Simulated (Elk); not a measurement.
## A metal with nuclear charge 82.19 (Pb–Bi)

In a virtual crystal each site holds one averaged atom with a fractional nuclear charge, a model of a random alloy or of doping without local disorder.

Elk 11.2.3 (with local patches), all-electron APW+lo, LDA, scalar-relativistic bands, R·Kmax = 7.5, lmax = 8, energies extrapolated to zero smearing, Fermi–Dirac smearing of 0.082 eV, spheres of 2.60 bohr, meshes bcc 14×14×14, fcc 13×13×13, hcp 12×12×7; all structures at 31.93 Å³/atom, hcp at c/a = 1.62. For eight real non-magnetic metals such differences agreed with a second LAPW code within 2 meV/atom on the same meshes, but the meshes themselves leave up to 10 meV/atom. N(EF) comes from the interpolated density of states. The volume was set, not relaxed.

| structure | E − E(bcc, no spin) (meV/atom) | N(EF), interpolated DOS (states/eV/atom) |
| --- | --- | --- |
| bcc | 0.0 | ? |
| fcc | -25.6 | 0.55 |
| hcp | -25.3 | ? |

(1) Give the missing entry: row "bcc", column "N(EF), interpolated DOS (states/eV/atom)".

(2) Fill in "N(EF), interpolated DOS (states/eV/atom)" for the row "hcp".

## Answers

(1) 0.64.

(2) 0.52.

Run times: 3 timed runs behind this took 24 to 52 s of wall time each, on one thread of Arm Neoverse N1. Launch command: `OMP_NUM_THREADS=1 elk`. The hosts were shared, so the times are rough.
